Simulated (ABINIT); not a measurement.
Write the native input for ABINIT 10.8.3 (patched build) that does the following.

```yaml
Task: single point
Functional: SCAN
Potentials_or_basis: JTH PAW PBE v2.0
Cutoff: 544 eV
k_mesh: 7 × 7 × 7
Occupations: fermi-dirac, width 0.05 eV
Spin: no spin polarisation
Fine-grid_cutoff: 1088.46 eV
```

Crystal: IrSe2.

```
Ir Se
1.0
     0.00000    3.07634    3.07634
     3.07634    0.00000    3.07634
     3.07634    3.07634    0.00000
Ir Se
1 2
Cartesian
  0.0000 0.0000 0.0000
  1.5382 1.5382 1.5382
  4.6145 4.6145 4.6145
```

The cell was built by a generator and needn't be a form met in nature.

The cell isn't the ideal one: cell taken from the last step of an earlier PBE relaxation by this program, which needn't have reached its minimum.

One way to write it, as run:

run.abi

```
pp_dirpath "./"
pseudos "Ir.GGA_PBE-JTH.xml, Se.GGA_PBE-JTH.xml"

acell 3*1.0
rprim
     0.0000000000     5.8134439402     5.8134439402
     5.8134439402     0.0000000000     5.8134439402
     5.8134439402     5.8134439402     0.0000000000
ntypat 2
znucl 77 34
natom 3
typat 1 2 2
xred
     0.0000000000     0.0000000000     0.0000000000
     0.2500000000     0.2500000000     0.2500000000
     0.7500000000     0.7500000000     0.7500000000
chkprim 0
chksymtnons 0
tolsym 1.0e-6

ecut 20.0
pawecutdg 40.0

kptopt 1
ngkpt 7 7 7
nshiftk 1
shiftk 0.0 0.0 0.0

ixc -263267
usekden 1
pawxcdev 0

nband 18
occopt 3
tsmear 0.00183747

nstep 100
tolvrs 1.0e-7

iomode 3
prtwf 0
prteig 0
prtebands 0
prtden 1
prtvha 1
prtvclmb 1
prtpot 1
```

Potentials or basis: JTH PAW PBE v2.0.

Command:

```console
$ abinit run.abi > log 2>&1
```

It gave:

```json
{
  "Pressure": "-5.1 GPa",
  "Band gap on the k mesh": "none (metal or under the smearing width)",
  "Valence electrons inside the program's atomic spheres": "Ir 13.43; Se 3.85"
}
```

Caveat: the PAW data sets were made with another functional, which shifts forces and pressure a little.

Run time: 100 s on 1 thread of Arm Neoverse V2, with other jobs on the host, peak memory 0.17 GiB.
